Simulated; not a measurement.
All numbers below come from DFT PBE, scalar-relativistic, plane waves, PAW. Settings: cutoff 420 eV, Γ-centred meshes spaced at most about 0.3 Å⁻¹, and about 0.25 Å⁻¹ or finer for metals (2π included), Gaussian smearing. No spin polarisation.

Temperature and zero-point effects are left out.

Problem. Which of these relaxed structures of Ca₃Yb is the lowest in energy?
A.

```
Ca Yb
1.0
     0.00000    4.32228    4.32228
     4.32228    0.00000    4.32228
     4.32228    4.32228    0.00000
Ca Yb
3 1
Direct
  0.00000 0.00000 0.00000
  0.25000 0.25000 0.25000
  0.75000 0.75000 0.75000
  0.50000 0.50000 0.50000
```

B.

```
Ca Yb
1.0
     3.85090    0.00000    0.00000
    -1.92545    3.33498    0.00000
     0.00000    0.00000   12.70079
Ca Yb
3 1
Cartesian
  0.0000 2.2233 3.1333
  0.0000 2.2233 9.5675
  0.0000 0.0000 6.3504
  1.9255 1.1117 0.0000
```

Solution. B. The other, A, lies 19 meV/atom higher. Forms: B P-6m2; A BiF3 (D0_3) type, Fm-3m. Counting all near atoms (those within 1.25 times the shortest distance at each site; a plus sign parts nearer from farther groups): B has Ca 12, Yb 12; A has Ca 8+6, Yb 8+6. Both come from invented guesses.

The k mesh leaves some 4 meV/atom of noise in the energy of each metallic cell. The 4f shell of Yb is treated without a Hubbard U. Cells relaxed within their symmetry can be saddle points. Some types were kept out of the candidates beforehand, so the set may lack a known form.
